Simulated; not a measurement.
Computed with an electronic-structure code, DFT PBE, scalar-relativistic, plane waves, PAW, and for the lanthanide a 4f-in-core norm-conserving potential. Settings: cutoff 690 eV, Γ-centred meshes spaced at most about 0.3 Å⁻¹, and about 0.25 Å⁻¹ or finer for metals (2π included), Gaussian smearing. No spin polarisation.

Temperature and zero-point effects are left out.

Two relaxed structures of SmBiH₃:

1.

```
Sm Bi H
1.0
     5.43535    0.00000    0.00000
    -2.71767    4.70715    0.00000
     0.00000    0.00000    3.35795
Sm Bi H
1 1 3
Direct
  0.66667 0.33333 0.50000
  0.00000 0.00000 0.00000
  0.50839 0.49161 0.00000
  0.50839 0.01679 0.00000
  0.98321 0.49161 0.00000
```

2.

```
Sm Bi H
1.0
     4.52494    0.00000    0.00000
     0.00000    4.52494    0.00000
     0.00000    0.00000    3.95707
Sm Bi H
1 1 3
Direct
  0.50000 0.50000 0.00000
  0.00000 0.00000 0.00000
  0.50000 0.00000 0.50000
  0.00000 0.50000 0.50000
  0.50000 0.50000 0.50000
```

Task: Which is lower in energy, and by how much?

Result: Cell 1 is lower, by 0.35 eV/atom. Cell 1 has space group P-6m2 (No. 187), 17.2 Å³/atom and no gap on its mesh; cell 2 has space group P4/mmm (No. 123), 16.2 Å³/atom and no gap. Counting H atoms around Bi and Sm (those within 1.25 times the shortest such distance or 1.15 times the sum of covalent radii, 1.27 where that leaves under three; the shortest distance is added where it exceeds 1.18 times the sum of covalent radii), cell 1 has Sm 6, Bi 6 from 2.7 Å and cell 2 has Sm 2, Bi 8 from 3.0 Å. The lower one is the more open, so pressure narrows the difference. Both come from invented guesses.

Spin–orbit coupling, which can matter for Bi, is left out. With hydrogen, zero-point motion can shift such differences by 10 meV/atom or more. Cells relaxed within their symmetry can be saddle points.

The lanthanide is trivalent by construction, without f bands, f moments or other valences.
